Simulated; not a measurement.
All numbers below come from DFT PBE, scalar-relativistic, plane waves, PAW. All cells share a 420 eV cutoff and Γ-centred k meshes spaced at most about 0.3 Å⁻¹ (about 0.25 or finer for metals, 2π included). No spin polarisation in the final relaxations.

Each of these unrelaxed guesses is relaxed in cell and atoms within its symmetry. A guess keeps its type if space group and coordination stay and the shape of the cell changes little (axis ratios within about 15 %, angles within 6°); the volume may change.

1. CdHg3S4

```
Cd Hg S
1.0
     4.13202    0.00000    0.00000
     0.00000    4.13202    0.00000
     0.00000    0.00000   11.68710
Cd Hg S
1 3 4
Direct
  0.50000 0.50000 0.50000
  0.00000 0.00000 0.75000
  0.50000 0.50000 0.00000
  0.00000 0.00000 0.25000
  0.50000 0.00000 0.87500
  0.00000 0.50000 0.12500
  0.50000 0.00000 0.37500
  0.00000 0.50000 0.62500
```

2. HfBr2F2

```
Hf Br F
1.0
    -2.17226    2.17226    6.24540
     2.17226   -2.17226    6.24540
     2.17226    2.17226   -6.24540
Hf Br F
1 2 2
Direct
  0.00000 0.00000 0.00000
  0.75000 0.25000 0.50000
  0.25000 0.75000 0.50000
  0.60688 0.60688 0.00000
  0.39312 0.39312 0.00000
```

Problem. Which guesses survive the relaxation?

Solution. Guess 1 keeps its type.

| guess | kept | start group | end group | V start (Å³/atom) | V end | b/a and c/a, end over start | nearest neighbours start | nearest neighbours end |
| --- | --- | --- | --- | --- | --- | --- | --- | --- |
| 1 | yes | P-4m2 | P-4m2 | 24.9 | 26.7 | 1.00, 1.00 | Cd 4, Hg 4, S 4 | Cd 4, Hg 4, S 4 |
| 2 | no | I4/mmm | I4/mmm | 23.6 | 25.6 | 1.00, 1.89 | Br 8, F 5, Hf 16 | Br 4, F 1, Hf 8 |

Neighbours count within 15 % of an atom's shortest distance; end groups are read at 0.02 Å (0.05 Å in metals).

Weakly bound directions are ill-defined at this level, which has no dispersion term (HfBr2F2 I4/mmm). Spin–orbit coupling, which can matter for Hf and Hg, is left out. Cells relaxed within their symmetry can be saddle points.

Run times: of two of the runs behind this (PBE cell relaxation; inputs of 5 to 8 atoms), the shorter took 2.2 min of wall time and the longer 12 min, on one thread of Intel Xeon 6975P-C (Granite Rapids) or Intel Xeon Platinum 8488C (Sapphire Rapids). Launch command: `dft run input.yaml --threads 1 --pin off --max-ram 2560MiB --backend cpu --events-out ev --progress --plain --runs-dir out`. The hosts were shared, and the program was a development build.
